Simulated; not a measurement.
# MoC: the cost of one run

Program: an electronic-structure code. Level of theory: DFT PBE, scalar-relativistic, plane waves, PAW. These are calculated values, not measurements.

1 further run of the same task is left out (set aside as unsound or not needed).

### Step 1. The structure to begin with

The structure is hexagonal, space group P-6m2 (No. 187). Conventional cell: a = 2.916 Å, b = 2.916 Å, c = 2.824 Å, α = 90.00°, β = 90.00°, γ = 120.00°. Mo (site symmetry -6m2) has 6 C at 2.20 Å as nearest neighbours. C (site symmetry -6m2) has 6 Mo at 2.20 Å as nearest neighbours.

Coordinates:

```
Mo C
1.0
     2.91644    0.00000    0.00000
    -1.45822    2.52572    0.00000
     0.00000    0.00000    2.82400
Mo C
1 1
Cartesian
  0.0000 0.0000 0.0000
  0.0000 1.6838 1.4120
```

It goes back to an entry of the Materials Project, which need not be the stable form.

This cell was relaxed beforehand with the same method: volume 10.40 Å³/atom, gap on the mesh none (metal).

### Step 2. The bulk in the cell of the plane

Contents of input.yaml:

```yaml
crystal:
  lattice:
    - [2.9164449602, 0.0, 0.0]
    - [-1.4582224801, 2.5257154243, 0.0]
    - [0.0, 0.0, 2.8239962355]
  atoms:
    - { symbol: Mo, position: [0.0, 0.0, 0.0] }
    - { symbol: C, position: [0.3333333333, 0.6666666667, 0.5] }
basis:
  ecutwfc: 420
kpoints:
  mp_grid: { grid: [12, 12, 12] }
hamiltonian:
  xc: pbe
scf:
  occupations: { method: gaussian, width: 0.1 }
output:
  forces: true
  stress: true
  eigenvalues: true
```

Started as:

```
$ dft run input.yaml --threads 1 --pin off --max-ram 3072MiB --backend cpu --events-out ev --progress --plain --runs-dir out
```

**Question.** How long does this run take on 1 thread of an Arm CPU, shared host, and how much memory does it need?

About 3.3 s, with a peak of 0.31 GiB.
